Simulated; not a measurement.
**Structure relaxation of BeI2**

All numbers below come from DFT PBE, scalar-relativistic, plane waves, PAW. Cutoff 420 eV, Γ-centred k mesh, Gaussian smearing, no spin polarisation in the final step.

The start puts BeI2 on the tetragonal zirconia structure type (P4_2/nmc, No. 137), with Be in place of Zr, I in place of O, at a guessed volume.

```
Be I
1.0
     5.28773    0.00000    0.00000
     0.00000    5.28773    0.00000
     0.00000    0.00000    7.61229
Be I
2 4
Direct
  0.00000 0.00000 0.00000
  0.50000 0.50000 0.50000
  0.00000 0.50000 0.20300
  0.00000 0.50000 0.70300
  0.50000 0.00000 0.29700
  0.50000 0.00000 0.79700
```

Cell and atoms relax at zero pressure; the relaxation can't lower the symmetry of the start. After a coarse first stage the cell is made exact in the group found at 0.06 Å.

Energies over the elements count from the elements' standard structures at the same level, with no empirical corrections.

Describe the relaxed structure.

It keeps P4_2/nmc (No. 137), but not the shape of the type it started on. Conventional cell: a = 3.941 Å, c = 14.337 Å. Around Be lie 4 I at 2.45 Å; I is coordinated by 2 Be at 2.45 Å.

```
Be I
1.0
     3.94138    0.00000    0.00000
     0.00000    3.94138    0.00000
     0.00000    0.00000   14.33670
Be I
2 4
Cartesian
  0.0000 0.0000 0.0000
  1.9707 1.9707 7.1683
  0.0000 1.9707 1.4556
  0.0000 1.9707 8.6240
  1.9707 0.0000 5.7127
  1.9707 0.0000 12.8811
```

What are its volume, energy, density and gap?

The volume per atom is 37.1 Å³, the density is 3.9 g/cm³ and the energy over the elements is -0.534 eV/atom. The gap on the 6×6×2 mesh is 3.14 eV.

The final run used a 6×6×2 mesh on its 6-atom cell and 0.02 eV smearing. Weakly bound directions are ill-defined at this level, which has no dispersion term. Spin–orbit coupling is left out. A structure relaxed within its symmetry needn't be a true minimum.

Cost: 3 runs of about 4.2 core-minutes in all, on Arm Neoverse V2 (shared hosts).